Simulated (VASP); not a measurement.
# From an unnamed-code input to VASP: CaS (strained CsCl)

Unnamed-code input

```yaml
crystal:
  lattice:
    - [3.3423107235, 0.0, 0.0]
    - [0.0, 3.3423107235, 0.0]
    - [0.0, 0.0, 3.3423107235]
  atoms:
    - { symbol: Ca, position: [0.0, 0.0, 0.0] }
    - { symbol: S, position: [0.5, 0.5, 0.5] }
kpoints:
  mp_grid: { grid: [8, 8, 8] }
  band_path:
    path:
      - [0.0, 0.0, 0.0]
      - [0.0, 0.5, 0.0]
      - [0.5, 0.5, 0.0]
      - [0.5, 0.5, 0.5]
      - [0.0, 0.5, 0.5]
    npoints: 1
hamiltonian:
  xc: r2scan
scf:
  occupations: { method: fixed }
  n_extra_bands: 4
output:
  forces: true
  stress: true
  eigenvalues: true
```

Which VASP files do the same job?



INCAR

```
METAGGA = R2SCAN
ISIF = 2
EDIFF = 1E-7
IBRION = -1
ALGO = Normal
LASPH = .TRUE.
NELM = 120
NBANDS = 15
LREAL = .FALSE.
LWAVE = .FALSE.
ENCUT = 520
LCHARG = .FALSE.
NSW = 0
SIGMA = 0.01
PREC = Accurate
ISMEAR = 0
```

KPOINTS

```
KPOINTS created by Atomic Simulation Environment
0
Gamma
8 8 8
0 0 0
```

KPOINTS_OPT

```
special points
5
Reciprocal
0.0000000000 0.0000000000 0.0000000000 1
0.0000000000 0.5000000000 0.0000000000 1
0.5000000000 0.5000000000 0.0000000000 1
0.5000000000 0.5000000000 0.5000000000 1
0.0000000000 0.5000000000 0.5000000000 1
```

POSCAR

```
Ca S
 1.0000000000000000
     3.3423107234999998    0.0000000000000000    0.0000000000000000
     0.0000000000000000    3.3423107234999998    0.0000000000000000
     0.0000000000000000    0.0000000000000000    3.3423107234999998
 Ca  S
   1   1
Cartesian
  0.0000000000000000  0.0000000000000000  0.0000000000000000
  1.6711553617499997  1.6711553617499997  1.6711553617499997
```

VASP ran with the recommended PBE PAW datasets (16 valence electrons in the cell). Other inputs would serve too.

```json
{"": "gap between bands v and c", "unnamed code": "1.50 eV", "VASP": "1.51 eV"}
{"": "least direct gap", "unnamed code": "1.62 eV", "VASP": "1.63 eV"}
{"": "pressure", "unnamed code": "9.7 GPa", "VASP": "10.1 GPa"}
```

The two codes use different PAW datasets and cutoffs. VASP's cell holds 16 valence electrons and the unnamed code's 16. The unnamed code's stress includes a Pulay correction; VASP's doesn't.

The r2SCAN single point behind this (2 atoms in its input) took 59 s on one MPI rank of Intel Xeon Platinum 8488C. The command was `mpirun -np 1 vasp_std`. The host was shared with other jobs.
